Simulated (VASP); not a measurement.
Runs of VASP 6.6.1 on LiBH4. Symmetry: R3m, No. 160, trigonal system. The conventional cell has a = 4.186 Å, b = 4.186 Å, c = 10.944 Å, α = 90.00°, β = 90.00°, γ = 120.00°. Li (site symmetry 3m) is surrounded by 3 H at 1.87 Å. B (site symmetry 3m) is surrounded by 4 H at 1.22 to 1.23 Å. H (site symmetry m) is surrounded by 1 B at 1.22 Å. H (site symmetry 3m) has 1 B at 1.23 Å as nearest neighbours. The cell was built by a generator and needn't be a form met in nature.

```tsv
task	level	cell	k mesh	cutoff (eV)	smearing	wannier functions beyond the filled bands	centre of the SCDM window over the Fermi level (eV)	width of the SCDM window (eV)	mesh quality	gap on the mesh (eV)	largest force (eV/Å)
Wannier functions by SCDM	PBE+rVV10	as given	4 × 4 × 4	520	gaussian 0.05 eV	3	3	2	coarse	(a)	-
single point	PBE	as given	8 × 8 × 8	520	fermi-dirac 0.05 eV	-	-	-	not flagged	6.24	0.01
relaxation of cell and atoms	PBE	relaxed	8 × 8 × 8	600	gaussian 0.05 eV	-	-	-	not flagged	6.24	0.01
relaxation of the atoms	RPBE	atoms relaxed	8 × 8 × 8	520	gaussian 0.05 eV	-	-	-	not flagged	6.50	0.01
```

Alike in all rows: potentials or basis VASP PAW PBE potentials, release 64 (Li_sv, B, H); no spin polarisation.

Problem. Fill in the values left out.

Solution. (a) 6.12.

Caveats: some runs use coarse meshes; the relaxation stopped at its first step, so nothing moved (some runs); the PAW data sets were made with another functional, which shifts forces and pressure a little (some runs).

A k mesh can miss the band edges.

Cost: 4 timed runs behind this (inputs of 6 atoms) took 85 s to 6.9 min of wall time each, on one MPI rank of AMD EPYC 7R43 (Zen 3). For example: PBE single point, 85 s; RPBE relaxation, 1.7 min; PBE cell relaxation, 2 min. Launch command: `mpirun -np 1 vasp_std > vasp.out`. The times give a sense of scale, and aren't a controlled comparison. The hosts were shared with other jobs.
